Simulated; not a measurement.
# Structure optimisation: zinc, bcc

Level of theory: DFT, PBEsol, plane waves (420 eV) with PAW, scalar-relativistic. (PAW data from PBE, frozen cores regenerated.)

k-point mesh 14×14×14, Fermi-Dirac smearing 0.1 eV, no spin polarisation. Cell and atoms relax.

Starting structure:

```
CELL_PARAMETERS angstrom
-1.56085 1.56085 1.56085
1.56085 -1.56085 1.56085
1.56085 1.56085 -1.56085
ATOMIC_POSITIONS crystal
Zn 0.00000 0.00000 0.00000
```

**Question.** The pressure at the start is -4.4 GPa. By how much does the volume change?

**Answer.** From 15.21 to 14.30 Å³ per atom, -6.0 %. The final cell has a = 3.058 Å.

**Question.** How much energy does the relaxation gain?

**Answer.** 13.2 meV per atom.

The PBEsol relaxation behind this needed 2.7 s of wall time on 2 threads (processor not recorded). The program was a development build.
